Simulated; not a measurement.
# B on Ag(110): change of the work function, part 4 of 5

Aim: the work function of Ag(110) at several coverages of B (shortbridge site), and the dipole that each adsorbate carries.

Plane-wave DFT, PBE, built-in PAW (the session's first sound run).

So far, work function, upper face (eV): step 2 (the clean slab) 4.20; step 3 (21 atoms, coverage 0.25 ML, cell 2x2) 4.74; step 4 (22 atoms, coverage 0.5 ML, cell 2x2) 5.09; step 5 (6 atoms, coverage 1 ML, cell 1x1) 5.12.

### Step 7. The 0.25 ML cell at another level of theory, functional LDA

This step: plane-wave DFT, LDA, built-in PAW.

System of this step: Ag20B (B/Ag(110)). The cell holds 21 atoms: 20 Ag and 1 B. Cell: a = 8.180 Å, b = 5.784 Å, c = 25.617 Å, α = 90.0°, β = 90.0°, γ = 90.0°. Vacuum lies along c.

The geometry is kept and the functional is LDA.

The input, input.yaml:

```yaml
crystal:
  lattice:
    - [8.18, 0.0, 0.0]
    - [0.0, 5.7841334702, 0.0]
    - [0.0, 0.0, 25.6172616083]
  atoms:
    - { symbol: Ag, position: [0.0, 0.0, 0.3513256076] }
    - { symbol: Ag, position: [0.25, 0.25, 0.4077732245] }
    - { symbol: Ag, position: [0.0, -0.0003614536, 0.4672756263] }
    - { symbol: Ag, position: [0.2502263735, 0.25, 0.5260317823] }
    - { symbol: Ag, position: [0.0, -0.012202317, 0.5818681363] }
    - { symbol: Ag, position: [0.0, 0.5, 0.3513256076] }
    - { symbol: Ag, position: [0.25, 0.75, 0.4077732245] }
    - { symbol: Ag, position: [0.0, 0.5003614536, 0.4672756263] }
    - { symbol: Ag, position: [0.2522225854, 0.75, 0.5256552866] }
    - { symbol: Ag, position: [0.0, 0.512202317, 0.5818681363] }
    - { symbol: Ag, position: [0.5, 0.0, 0.3513256076] }
    - { symbol: Ag, position: [0.75, 0.25, 0.4077732245] }
    - { symbol: Ag, position: [0.5, 0.0004964142, 0.4662383749] }
    - { symbol: Ag, position: [0.7497736265, 0.25, 0.5260317823] }
    - { symbol: Ag, position: [0.5, 0.000621317, 0.5803458345] }
    - { symbol: Ag, position: [0.5, 0.5, 0.3513256076] }
    - { symbol: Ag, position: [0.75, 0.75, 0.4077732245] }
    - { symbol: Ag, position: [0.5, 0.4995035858, 0.4662383749] }
    - { symbol: Ag, position: [0.7477774146, 0.75, 0.5256552866] }
    - { symbol: Ag, position: [0.5, 0.499378683, 0.5803458345] }
    - { symbol: B, position: [0.0, 0.25, 0.6359084415] }
kpoints:
  mp_grid: { grid: [4, 5, 1] }
hamiltonian:
  xc: lda
scf:
  occupations: { method: fermi_dirac, width: 0.1 }
  convergence: { dr2_threshold: 1.0e-08 }
efield:
  axis: 3
  dipole_correction: true
  ramp_position: 0.97
  ramp_width: 0.06
output:
  write_potential: true
  write_density: true
  volumetric_format: npy
```

Started as:

```console
> dft run input.yaml --threads 4 --pin off --max-ram 12288MiB --backend cpu --events-out ev --progress --plain --runs-dir out
```

Numbers of over 12 decimals in the logs are rounded to 6 here.

Log:

```text
[...]
Crystal: 21 atoms, lattice volume = 1212.061 Å³
Basis set: ecut = 420 eV, 23681 PW (Γ)
Bands: 230, of which v1, the nominal top of the filled ones, is band 192 counted from 1 (191 counted from 0)
Symmetry: 4 space group operations
[...]
k-points: 9 of 20
[...]
SCF iter   1: F=—  HF=-149300.354356 eV  |F-HF|=—  |Δ(HF+E_count)|=         —  Δρ=7.18e-3  dr2=6.71e-1  ethr=1.77e-3  p=-0.128 e·Å  D=-1.91e-2 V/Å  ΔV_dip=0.49 eV  dr2_dipole=3.05e-2  V_vac-E_F(+/−)=4.96/4.47 eV  ⟨swp⟩=9.1  Hψ=8775  notcnv=0  defer=135
[...]
SCF iter  10: F=-149300.193727 eV  HF=-149300.193727 eV  |F-HF|=4.74e-9  |Δ(HF+E_count)|=   1.09e-8  Δρ=4.52e-7  dr2=2.91e-9  ethr=2.61e-12  p=-0.109 e·Å  D=-1.63e-2 V/Å  ΔV_dip=0.42 eV  dr2_dipole=1.04e-11  V_vac-E_F(+/−)=5.05/4.63 eV  ⟨swp⟩=20.6  Hψ=9586  notcnv=0
SCF 1 converged in 10 iterations: F = -149300.193727 eV  dr2 = 2.91e-9
[...]
SCF converged after 10 iterations
Free energy (F): -149300.193727 eV
[...]
Internal energy: -149299.945350 eV  (E = F + TS)
E sigma→0 (E₀):  -149300.069538 eV
Entropy (-TS):   -0.248377 eV (-11.827 meV/atom)
Fermi energy:    1.386403 eV
Dipole field:    D = -0.016295 V/Å  (p = -0.109150 e·Å, saw-weighted, corrected)
Work function:   Φ+ = 5.0517 eV   Φ− = 4.6343 eV
[...]
--- Band table (eV; the first three rows and the last of 9) ---
  k-point 0: bands = [... 188 lower, 1.0881, 1.1946, 1.3541, 1.6443, 1.6848, 2.1585, 2.1621, 2.2288, ... 34 higher]
  k-point 1: bands = [... 188 lower, 0.4092, 0.4298, 1.0767, 1.3976, 1.5252, 1.7932, 2.2768, 2.4153, ... 34 higher]
  k-point 2: bands = [... 188 lower, 0.3769, 0.3948, 0.5398, 1.1262, 1.1561, 1.4121, 2.0190, 2.0931, ... 34 higher]
  k-point 8: bands = [... 188 lower, -0.1310, 0.8271, 1.0697, 1.6938, 1.9717, 2.2606, 2.5211, 2.6034, ... 34 higher]
```

The job ended after 2.7 min (4 threads of Arm Neoverse V1, shared host; peak memory 5.7 GiB).

Numbers from this step:

```
energy at zero smearing        : -149300.0695 eV
work function, upper face      : 5.052 eV
work function, lower face      : 4.634 eV
dipole along the normal        : -0.1091 e·Å
step between the vacuum levels : 0.4174 eV
```

The work function comes to 5.05 eV, +0.31 eV from the first level.

### Step 8. The 0.25 ML cell at another level of theory, functional RPBE

This step: plane-wave DFT, RPBE, built-in PAW.

The geometry is kept and the functional is RPBE.

input.yaml, as its differences from that of step 7:

```diff
@@ -30,3 +30,3 @@
 hamiltonian:
-  xc: lda
+  xc: rpbe
 scf:
```

Log:

```text
[...]
Crystal: 21 atoms, lattice volume = 1212.061 Å³
Basis set: ecut = 420 eV, 23681 PW (Γ)
Bands: 230, of which v1, the nominal top of the filled ones, is band 192 counted from 1 (191 counted from 0)
Symmetry: 4 space group operations
[...]
k-points: 9 of 20
[...]
SCF iter   1: F=—  HF=-152120.156790 eV  |F-HF|=—  |Δ(HF+E_count)|=         —  Δρ=3.21e-3  dr2=2.12e-1  ethr=1.77e-3  p=-0.128 e·Å  D=-1.91e-2 V/Å  ΔV_dip=0.49 eV  dr2_dipole=2.46e-2  V_vac-E_F(+/−)=4.46/3.97 eV  ⟨swp⟩=9.1  Hψ=8697  notcnv=0  defer=129
[...]
SCF iter  10: F=-152120.154463 eV  HF=-152120.154463 eV  |F-HF|=1.19e-9  |Δ(HF+E_count)|=   5.85e-9  Δρ=3.09e-7  dr2=1.24e-9  ethr=2.61e-12  p=-0.150 e·Å  D=-2.25e-2 V/Å  ΔV_dip=0.58 eV  dr2_dipole=3.72e-12  V_vac-E_F(+/−)=4.60/4.02 eV  ⟨swp⟩=24.3  Hψ=9177  notcnv=0
SCF 1 converged in 10 iterations: F = -152120.154463 eV  dr2 = 1.24e-9
[...]
SCF converged after 10 iterations
Free energy (F): -152120.154463 eV
[...]
Internal energy: -152119.909196 eV  (E = F + TS)
E sigma→0 (E₀):  -152120.031830 eV
Entropy (-TS):   -0.245267 eV (-11.679 meV/atom)
Fermi energy:    1.941220 eV
Dipole field:    D = -0.022456 V/Å  (p = -0.150420 e·Å, saw-weighted, corrected)
Work function:   Φ+ = 4.5999 eV   Φ− = 4.0246 eV
[...]
--- Band table (eV; the first three rows and the last of 9) ---
  k-point 0: bands = [... 188 lower, 1.6325, 1.7308, 1.9130, 2.1960, 2.2438, 2.7152, 2.7242, 2.7947, ... 34 higher]
  k-point 1: bands = [... 188 lower, 0.9579, 0.9593, 1.6354, 1.9577, 2.0909, 2.3374, 2.8251, 2.9575, ... 34 higher]
  k-point 2: bands = [... 188 lower, 0.9155, 0.9447, 1.0808, 1.6617, 1.7030, 1.9756, 2.5681, 2.6471, ... 34 higher]
  k-point 8: bands = [... 188 lower, 0.3927, 1.3768, 1.6255, 2.2263, 2.5317, 2.8154, 3.0881, 3.1477, ... 34 higher]
```

Elapsed: 2.8 min, on 4 threads; peak memory 5.7 GiB.

This step gave:

```
energy at zero smearing        : -152120.0318 eV
work function, upper face      : 4.600 eV
work function, lower face      : 4.025 eV
dipole along the normal        : -0.1504 e·Å
step between the vacuum levels : 0.5753 eV
```

The work function comes to 4.60 eV, -0.14 eV from the first level.

### Step 9. The 0.25 ML cell at another level of theory, functional PBEsol

This step: plane-wave DFT, PBEsol, built-in PAW.

The geometry is kept and the functional is PBEsol.

input.yaml, as its differences from that of step 8:

```diff
@@ -30,3 +30,3 @@
 hamiltonian:
-  xc: rpbe
+  xc: pbesol
 scf:
```

Log:

```text
[...]
Crystal: 21 atoms, lattice volume = 1212.061 Å³
Basis set: ecut = 420 eV, 23681 PW (Γ)
Bands: 230, of which v1, the nominal top of the filled ones, is band 192 counted from 1 (191 counted from 0)
Symmetry: 4 space group operations
[...]
k-points: 9 of 20
[...]
k-point 0: bands = [... 188 lower, 1.3480, 1.4489, 1.5871, 1.8907, 1.9478, 2.3981, 2.4340, 2.4832, ... 34 higher]
  k-point 1: bands = [... 188 lower, 0.6608, 0.6803, 1.3287, 1.6458, 1.7877, 2.0271, 2.5531, 2.6833, ... 34 higher]
  k-point 2: bands = [... 188 lower, 0.6294, 0.6538, 0.8019, 1.3805, 1.4095, 1.6801, 2.2821, 2.3490, ... 34 higher]
  k-point 8: bands = [... 188 lower, 0.1192, 1.0864, 1.3352, 1.9501, 2.2371, 2.5205, 2.7834, 2.8673, ... 34 higher]
[key lines of the parts left out:]
SCF converged after 10 iterations
Free energy (F): -150586.781109 eV
Fermi energy:    1.642398 eV
Dipole field:    D = -0.018689 V/Å  (p = -0.125182 e·Å, saw-weighted, corrected)
Work function:   Φ+ = 4.8147 eV   Φ− = 4.3359 eV
```

Elapsed: 2.9 min, on 4 threads; peak memory 5.8 GiB; 11 min of CPU time.

The work function comes to 4.81 eV, +0.07 eV from the first level.

### Step 10. The series together

Times are for 4 threads of Arm Neoverse V1, shared host. The series side by side:

| no. | functional | work function, upper face (eV) | dipole along the normal (e·Å) | time | memory (GiB) |
| --- | --- | --- | --- | --- | --- |
| 1 | lda | 5.052 | -0.1091 | 2.7 min | 5.7 |
| 2 | rpbe | 4.600 | -0.1504 | 2.8 min | 5.7 |
| 3 | pbesol | 4.815 | -0.1252 | 2.9 min | 5.8 |

### Step 11. The same run with other settings: kpoints.mp_grid.grid = [9, 12, 1]

This step: plane-wave DFT, PBE, built-in PAW.

System of this step: Ag5B (B/Ag(110)). The cell holds 6 atoms: 5 Ag and 1 B. Cell: a = 4.090 Å, b = 2.892 Å, c = 25.617 Å, α = 90.0°, β = 90.0°, γ = 90.0°. Vacuum lies along c.

A run with a changed input: it repeats the earlier run at 1 ML with kpoints.mp_grid.grid from [7, 10, 1] to [9, 12, 1].

input.yaml, the sections that differ from step 9:

```yaml
crystal:
  lattice:
    - [4.09, 0.0, 0.0]
    - [0.0, 2.8920667351, 0.0]
    - [0.0, 0.0, 25.6172616083]
  atoms:
    - { symbol: Ag, position: [0.0, 0.0, 0.3513256076] }
    - { symbol: Ag, position: [0.5, 0.5, 0.4077732245] }
    - { symbol: Ag, position: [0.0, 0.0, 0.4659453225] }
    - { symbol: Ag, position: [0.5, 0.5, 0.5255371925] }
    - { symbol: Ag, position: [0.0, 0.0, 0.5793581027] }
    - { symbol: B, position: [0.0, 0.5, 0.6486743924] }
kpoints:
  mp_grid: { grid: [9, 12, 1] }
hamiltonian:
  xc: pbe
relax:
  f_tol: 0.02
  max_steps: 60
  constraints: [{ sites: [0, 1] }]
output:
  bader: true
  write_potential: true
  write_density: true
  volumetric_format: npy
# scf, efield: as in step 9
```

Log:

```text
[...]
Crystal: 6 atoms, lattice volume = 303.015 Å³
Basis set: ecut = 420 eV, 5909 PW (Γ), exchange–correlation on 60×40×360 points (8 copies of the dense FFT grid, shifted against one another)
Bands: 59, of which v1, the nominal top of the filled ones, is band 49 counted from 1 (48 counted from 0)
Symmetry: 4 space group operations
[...]
k-points: 35 of 108
[...]
SCF iter   1: F=—  HF=-38103.725388 eV  |F-HF|=—  |Δ(HF+E_count)|=         —  Δρ=1.81e-3  dr2=4.33e-2  ethr=1.77e-3  p=-0.085 e·Å  D=-5.08e-2 V/Å  ΔV_dip=1.30 eV  dr2_dipole=6.91e-3  V_vac-E_F(+/−)=5.43/4.13 eV  ⟨swp⟩=7.9  Hψ=8638  notcnv=0  defer=31
[...]
SCF iter  10: F=-38103.729282 eV  HF=-38103.729282 eV  |F-HF|=6.32e-9  |Δ(HF+E_count)|=   2.23e-8  Δρ=7.57e-7  dr2=2.03e-9  ethr=1.02e-11  p=-0.072 e·Å  D=-4.33e-2 V/Å  ΔV_dip=1.11 eV  dr2_dipole=3.49e-11  V_vac-E_F(+/−)=5.24/4.13 eV  ⟨swp⟩=8.2  Hψ=12227  notcnv=0
SCF 1 converged in 10 iterations: F = -38103.729282 eV  dr2 = 2.03e-9
[...]
relax step   1: F+E_penalty+E_count = -38103.72928224 eV  Δ(F+E_penalty+E_count) = +0.000e0 eV  max|allowed force component| = 1.009e0 eV/Å  Δτ_max = 0.0000 Å  (10 SCF iters, accepted)
[...]
SCF iter   9: F=-38103.811723 eV  HF=-38103.811723 eV  |F-HF|=4.90e-9  |Δ(HF+E_count)|=   6.54e-9  Δρ=8.59e-7  dr2=2.56e-9  ethr=1.02e-11  p=-0.068 e·Å  D=-4.07e-2 V/Å  ΔV_dip=1.04 eV  dr2_dipole=1.68e-10  V_vac-E_F(+/−)=5.20/4.16 eV  ⟨swp⟩=7.1  Hψ=13684  notcnv=0
SCF 2 converged in 9 iterations: F = -38103.811723 eV  dr2 = 2.56e-9
relax step   2: F+E_penalty+E_count = -38103.81172327 eV  Δ(F+E_penalty+E_count) = -8.244e-2 eV  max|allowed force component| = 5.345e-1 eV/Å  Δτ_max = 0.0821 Å  (9 SCF iters, accepted)
SCF iter   1: F=—  HF=-38103.857643 eV  |F-HF|=—  |Δ(HF+E_count)|=         —  Δρ=5.05e-3  dr2=1.27e-1  ethr=1.45e-3  p=-0.068 e·Å  D=-4.07e-2 V/Å  ΔV_dip=1.04 eV  dr2_dipole=5.11e-4  V_vac-E_F(+/−)=5.21/4.16 eV  ⟨swp⟩=4.0  Hψ=4587  notcnv=0  defer=60
[...]
SCF iter  10: F=-38103.836805 eV  HF=-38103.836805 eV  |F-HF|=1.38e-8  |Δ(HF+E_count)|=   4.32e-8  Δρ=7.49e-7  dr2=1.81e-9  ethr=1.02e-11  p=-0.058 e·Å  D=-3.47e-2 V/Å  ΔV_dip=0.89 eV  dr2_dipole=1.86e-10  V_vac-E_F(+/−)=5.10/4.21 eV  ⟨swp⟩=8.8  Hψ=12427  notcnv=0
SCF 3 converged in 10 iterations: F = -38103.836805 eV  dr2 = 1.81e-9
relax step   3: F+E_penalty+E_count = -38103.83680524 eV  Δ(F+E_penalty+E_count) = -2.508e-2 eV  max|allowed force component| = 3.240e-1 eV/Å  Δτ_max = 0.1741 Å  (10 SCF iters, accepted)
SCF iter   1: F=—  HF=-38103.848139 eV  |F-HF|=—  |Δ(HF+E_count)|=         —  Δρ=1.61e-3  dr2=1.00e-2  ethr=1.52e-4  p=-0.058 e·Å  D=-3.47e-2 V/Å  ΔV_dip=0.89 eV  dr2_dipole=9.19e-5  V_vac-E_F(+/−)=5.10/4.21 eV  ⟨swp⟩=3.1  Hψ=4067  notcnv=0  defer=60
[...]
SCF iter   8: F=-38103.845932 eV  HF=-38103.845932 eV  |F-HF|=2.23e-8  |Δ(HF+E_count)|=   6.74e-9  Δρ=1.56e-6  dr2=9.58e-9  ethr=1.02e-11  p=-0.062 e·Å  D=-3.69e-2 V/Å  ΔV_dip=0.95 eV  dr2_dipole=2.00e-10  V_vac-E_F(+/−)=5.14/4.19 eV  ⟨swp⟩=7.8  Hψ=14539  notcnv=0
SCF 4 converged in 8 iterations: F = -38103.845932 eV  dr2 = 9.58e-9
relax step   4: F+E_penalty+E_count = -38103.84593203 eV  Δ(F+E_penalty+E_count) = -9.127e-3 eV  max|allowed force component| = 9.316e-3 eV/Å  Δτ_max = 0.0585 Å  (8 SCF iters, accepted)
[...]
SCF converged after 8 iterations
Free energy (F): -38103.845932 eV
[...]
Internal energy: -38103.769397 eV  (E = F + TS)
E sigma→0 (E₀):  -38103.807665 eV
Entropy (-TS):   -0.076535 eV (-12.756 meV/atom)
Fermi energy:    1.960864 eV
Dipole field:    D = -0.036876 V/Å  (p = -0.061751 e·Å, saw-weighted, corrected)
Work function:   Φ+ = 5.1354 eV   Φ− = 4.1907 eV
[...]
--- Forces (eV/Å), atoms counted from 1 ---
  atom   1  Ag     0.00000000     0.00000000     0.14897990
  atom   2  Ag    -0.00000000     0.00000000    -0.15424225
  atom   3  Ag     0.00000000     0.00000000     0.00128443
  atom   4  Ag    -0.00000000     0.00000000    -0.00581793
  atom   5  Ag     0.00000000     0.00000000     0.00931552
  atom   6  B      0.00000000     0.00000000     0.00048079
  max |Σ_I F_I| component: 4.55e-7 eV/Å
--- Band table (eV; the first three rows and the last of 35) ---
  k-point 0: bands = [... 45 lower, -1.1578, -1.0019, -0.8618, 0.7077, 2.3470, 2.7080, 4.4761, 5.0108, ... 6 higher]
  k-point 1: bands = [... 45 lower, -1.0607, -0.9756, -0.9473, 0.8059, 2.4741, 2.8696, 4.6334, 5.2537, ... 6 higher]
  k-point 2: bands = [... 45 lower, -1.0883, -0.9179, -0.8866, 1.0853, 2.8172, 3.2550, 5.0064, 5.2934, ... 6 higher]
  k-point 34: bands = [... 45 lower, -0.4032, 0.7425, 2.2576, 2.6006, 3.5168, 3.5515, 4.7571, 5.6887, ... 6 higher]
--- Relaxed structure (4 steps of the walk, 4 accepted, 0 SCFs on fresh bases) ---
  F+E_penalty+E_count = -38103.84593203 eV   max|allowed force component| = 9.316e-3 eV/Å
  atoms:
    - { symbol: Ag, position: [0.0, 0.0, 0.3513256076] }
    - { symbol: Ag, position: [0.500000, 0.500000, 0.4077732245] }
    - { symbol: Ag, position: [6.772007788957958e-19, 0.0, 0.466595] }
    - { symbol: Ag, position: [0.500000, 0.500000, 0.524509] }
    - { symbol: Ag, position: [3.4438336239788023e-18, 0.0, 0.582660] }
    - { symbol: B, position: [-5.762279068520217e-18, 0.500000, 0.643150] }
--- Bader charges: 6 sites ---
  site symbol  charge [e]  shift [e]
     0     Ag     -0.0095     0.0000
     1     Ag     -0.0056     0.0000
     2     Ag      0.0107     0.0000
     3     Ag     -0.0193     0.0000
     4     Ag     -0.1147     0.0053
     5      B      0.1384     0.0053
  estimated error of the sums over rays = 3.3e-4 e
```

It took 78 s on 4 threads; peak memory 0.9 GiB.

Relaxation path:

```csv
step,energy less that of the first step (eV),largest force component (eV/Å)
1,0.0000,1.0093
2,-0.0824,0.5345
3,-0.1075,0.3240
4,-0.1166,0.0093
```

The run keeps the 4 symmetry operations that it works with, so distortions that break them were not tested.

The atoms that moved most (Å):

```csv
atom,dx,dy,dz,length
B6,0.000,0.000,-0.142,0.142
Ag5,0.000,0.000,0.085,0.085
Ag4,0.000,0.000,-0.026,0.026
Ag3,0.000,0.000,0.017,0.017
```

Final coordinates:

```
Ag B
1.0
     4.09000    0.00000    0.00000
     0.00000    2.89207    0.00000
     0.00000    0.00000   25.61726
Ag B
5 1
Direct
  0.00000 0.00000 0.35133
  0.50000 0.50000 0.40777
  0.00000 0.00000 0.46659
  0.50000 0.50000 0.52451
  0.00000 0.00000 0.58266
  0.00000 0.50000 0.64315
```

This step gave:

* energy at zero smearing: -38103.8077 eV
* work function, upper face: 5.135 eV
* work function, lower face: 4.191 eV
* dipole along the normal: -0.06175 e·Å
* step between the vacuum levels: 0.9447 eV

| quantity | this run | earlier run | difference |
| --- | --- | --- | --- |
| work function, upper face (eV) | 5.135 | 5.123 | 0.012 |
| work function, lower face (eV) | 4.191 | 4.196 | -0.0057 |
| dipole along the normal (e·Å) | -0.06175 | -0.06056 | -0.0012 |

What moves beyond 0.01 in its unit (for the dipole 0.5 % and 5e-5 e·Å): dipole along the normal (-0.00119 e·Å) and work function, upper face (+0.0125 eV).

(Part 4 of 5 ends here.)

[Logs are printed without paths, hosts, clocks, repeated set-up lines and the standing remarks that a program may print on its own settings, such as how far it seeks lower states.]

[Hosts, paths, dates, database ids (printed as entryN), source tags and the programs' standing remarks are cut or masked in the printed files.]

[Maps of the electrostatic potential energy from the program leave out the sawtooth potential of an applied field or a dipole correction, so their vacuum need not be flat; planar profiles and work functions include it.]
